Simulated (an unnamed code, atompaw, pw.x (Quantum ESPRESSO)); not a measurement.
From atom to crystal: PAW (atompaw) potential for molybdenum (Mo)

atompaw 4.2.0.5 input, output lines left out:

```
Mo 42
LDA-PW scalarrelativistic loggrid 1500 logderivrange -2 5 176
5 5 4 0 0 0
5 0 1
5 1 0
4 2 5
0 0 0
c
c
c
c
v
c
c
c
v
c
v
2
2.95 2.40 2.15 2.45
y
1.8
n
y
3.8
n
y
2.7
n
custom rrkj gramschmidtortho besselshape
bessel
2.95
2.95
2.95
2.95
2.80
2.80
```

Crystal test: bcc Mo in pw.x 7.5, no spin, 15³ k-points, Fermi–Dirac smearing 0.01 Ry, cutoffs 40/400 Ry. The reference is all-electron LAPW (unnamed code) with the same functional, mesh and smearing; V0 and B0 come from Birch–Murnaghan fits to the pressures at five volumes. Errors are pseudo minus all-electron; Δ is the rms difference of the E(V) curves that follow from these fits, minima aligned, over ±6 % about the mean V0. Mesh and smearing are coarse, so the numbers serve the comparison and aren't converged zero-temperature values; the lattice is a test structure that the element need not adopt.

All-electron: a0 = 3.113 Å (V0 = 15.08 Å³/atom), B0 = 291.6 GPa.

**Question.** How far does the potential miss the all-electron equation of state?

**Answer.** mean pressure error (GPa): +8.27; a0 (Å): 3.141; a0 error (%): +0.92; B0 error (%): -3.5; Δ (meV/atom): 26.4. The largest radius (2.95 bohr) exceeds half the bond length (2.55 bohr), so the spheres overlap, which is one possible source of error among others. This is a poor potential for the solid.

| V (Å³/atom) | P all-electron (GPa) | P pseudo (GPa) |
| --- | --- | --- |
| 14.314 | 16.92 | 26.42 |
| 14.690 | 8.05 | 16.88 |
| 15.067 | 0.24 | 8.45 |
| 15.444 | -6.63 | 1.03 |
| 15.820 | -12.67 | -5.52 |

**Question.** At the middle volume, how do free energy and pressure move when the wave cutoff is lowered (ecutrho held at 400 Ry)?

**Answer.**

| cutoff (Ry) | shift of F (meV/atom) | shift of P (GPa) |
| --- | --- | --- |
| 18 | +15.5 | -0.11 |
| 24 | +2.8 | -0.04 |
| 32 | +1.0 | -0.06 |

The run at the middle volume (120 k-points, 9 iterations) took about 9.8 s on one core of a shared host (Intel(R) Xeon(R) Platinum 8488C, 192 threads, 744 GiB, load 72).
